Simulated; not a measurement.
Two states of BaFeO3

```
CELL_PARAMETERS angstrom
0.00000 3.88573 3.88573
3.88573 0.00000 3.88573
3.88573 3.88573 0.00000
ATOMIC_POSITIONS crystal
Fe 0.00000 0.00000 0.00000
Fe 0.50000 0.50000 0.50000
O 0.75000 0.25000 0.25000
O 0.25000 0.75000 0.75000
O 0.25000 0.75000 0.25000
O 0.75000 0.25000 0.75000
O 0.25000 0.25000 0.75000
O 0.75000 0.75000 0.25000
Ba 0.25000 0.25000 0.25000
Ba 0.75000 0.75000 0.75000
```

Method: PBE; PAW, plane waves to 420 eV, 4×4×4 Γ-centred mesh, fermi-dirac occupations (width 0.1 eV), atoms fixed.

State A: no moments (no spin polarisation). State B: Fe1 down, Fe2 down (collinear spin).

Task: Which state is lower, and how do they differ?

Result: State B is lower by 193.7 meV an atom at zero smearing; in free energy at this smearing B lies -173.7 meV an atom from A.

| state | free energy (meV/atom) | largest moment in a small sphere (μB) | net moment (μB/cell) | gap on mesh (eV) | pressure (GPa) | largest force (eV/Å) |
| --- | --- | --- | --- | --- | --- | --- |
| A | 173.7 | 0.00 | 0.00 | metal | 1.5 | 0.00 |
| B | 0.0 | 2.77 | 7.28 | metal | 8.3 | 0.00 |

Origin: a known structure type with other elements, at an estimated volume, so it need not be a known compound. Caveats: semilocal functionals often miss the gap of such magnets; the k mesh is coarse if the cell is a metal.

Of two timed runs behind this (inputs of 10 atoms), the shorter took 42 s of wall time and the longer 97 s, on 2 threads (processor not recorded). The program was a development build.
